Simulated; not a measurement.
**SnCl2: a single-point run**

Wanted: a converged single-point run for SnCl2, and a check of what comes out. The structure is shown as the input types it. The cell is built on a prototype (CdI2 type) and needn't be the phase found in nature.

Computed with an electronic-structure code (density functional or hybrid calculation with the settings of its input, plane waves (as first typed), unless a step's input says otherwise).

3 further runs of the same task are left out: 1 for a known fault of the program, 2 that didn't finish.

## 1. Starting point

The structure is trigonal, space group P-3m1 (No. 164). The conventional cell has a = 4.230 Å, b = 4.230 Å, c = 5.734 Å, α = 90.00°, β = 90.00°, γ = 120.00°. Sn (site symmetry -3m) is surrounded by 6 Cl at 2.86 Å. Cl (site symmetry 3m) is surrounded by 3 Sn at 2.86 Å.

Structure file:

```cif
data_structure
_symmetry_space_group_name_H-M 'P 1'
_symmetry_Int_Tables_number 1
_cell_length_a 4.2303
_cell_length_b 4.2303
_cell_length_c 5.7343
_cell_angle_alpha 90.000
_cell_angle_beta 90.000
_cell_angle_gamma 120.000
_cell_volume 88.87
loop_
_atom_site_label
_atom_site_type_symbol
_atom_site_fract_x
_atom_site_fract_y
_atom_site_fract_z
_atom_site_occupancy
Sn1 Sn 0.00000 0.00000 0.00000 1
Cl1 Cl 0.33333 0.66667 0.25955 1
Cl2 Cl 0.66667 0.33333 0.74045 1
```

## 2. The run

Contents of input.yaml:

```yaml
crystal:
  lattice:
    - [4.2302743314, 0.0, 0.0]
    - [-2.1151371657, 3.663525036, 0.0]
    - [0.0, 0.0, 5.7342731382]
  atoms:
    - { symbol: Sn, position: [0.0, 0.0, 0.0] }
    - { symbol: Cl, position: [0.3333333333, 0.6666666667, 0.2595520282] }
    - { symbol: Cl, position: [0.6666666667, 0.3333333333, 0.7404479718] }
kpoints:
  mp_grid: { grid: [6, 6, 4] }
hamiltonian:
  xc: pbe
scf:
  occupations: { method: fixed }
  n_extra_bands: 4
  max_iter: 51
output:
  forces: true
  stress: true
  eigenvalues: true
basis:
  ecutrho_ratio: 1
```

Command:

```
$ dft run input.yaml --threads 4 --pin off --max-ram 3686MiB --backend cpu --events-out ev --progress --plain --runs-dir out
```

**Question.** How will this run end, and is anything wrong with its input?

The run converged and reported no error, with warnings (cutoff below recommended). Its log warns: «basis.ecutrho_ratio = 1 (ecutrho = 420 eV) is below the records' recommended 1680 eV»

The suspect setting: basis.ecutrho_ratio is 1. The density grid can't hold the products of the orbitals.

The test: delete basis.ecutrho_ratio (the default then holds).

Run times: of two timed runs behind this (inputs of 3 atoms), the shorter took 2 s of wall time and the longer 2.4 s, on 4 threads (processor not recorded). Of these: PBE single point, 2.4 s. The program was a development build.
